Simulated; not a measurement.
Method: DFT PBE, scalar-relativistic, plane waves, PAW. Settings: cutoff 420 eV, Γ-centred meshes spaced at most about 0.3 Å⁻¹, and about 0.25 Å⁻¹ or finer for metals (2π included), Gaussian smearing. No spin polarisation.

Temperature and zero-point effects are left out.

Two relaxed structures of Te5As:

A.

```xyz
6
Lattice="3.9872 0.0000 0.0000 -1.9936 3.4530 0.0000 0.0000 0.0000 12.9196" Properties=species:S:1:pos:R:3 pbc="T T T"
Te    0.0000    2.3020   11.0292
Te    0.0000    0.0000    8.6450
Te    0.0000    2.3020    6.4598
Te    0.0000    0.0000    4.2746
Te    0.0000    2.3020    1.8903
As    0.0000    0.0000    0.0000
```

B.

```xyz
6
Lattice="3.9104 2.2577 3.6789 -3.9104 2.2577 3.6789 0.0000 -4.5154 3.6789" Properties=species:S:1:pos:R:3 pbc="T T T"
Te    0.0000    0.0000    1.7182
Te    0.0000    0.0000    9.3187
Te   -1.9552   -1.1288    3.6789
Te    1.9552   -1.1288    3.6789
Te    0.0000    2.2577    3.6789
As    0.0000    0.0000    5.5184
```

Problem. Which is lower in energy, and by how much?

Solution. B is lower, by 44 meV/atom. A has space group P-6m2 (No. 187), 29.6 Å³/atom and no gap on its mesh; B has space group R-3m (No. 166), 32.5 Å³/atom and no gap. Counting all near atoms (for each partner element, those within 1.25 times its shortest distance or 1.15 times the sum of covalent radii, where it is the nearest in units of that sum or under 1.3; a plus sign parts groups by distance over the sum of covalent radii; a slash parts the counts of unlike sites), A has Te 6/6+7, As 6 and B has Te 3+1/4, As 6. B holds Te–Te nets (shortest 2.99 Å); in A the shortest Te–Te distance is 3.17 Å, near bonding range too. The lower one is the more open, so pressure narrows the difference. Even the lower one lies +0.16 eV/atom against the reference forms of the elements (uncorrected), so neither is stable at this level. Both come from invented guesses.

Spin–orbit coupling, which can matter for Te, is left out. In P-6m2, R-3m an odd number of electrons in the primitive cell allows no gap without spin; a larger cell or a magnetic state could open one. Cells relaxed within their symmetry can be saddle points.
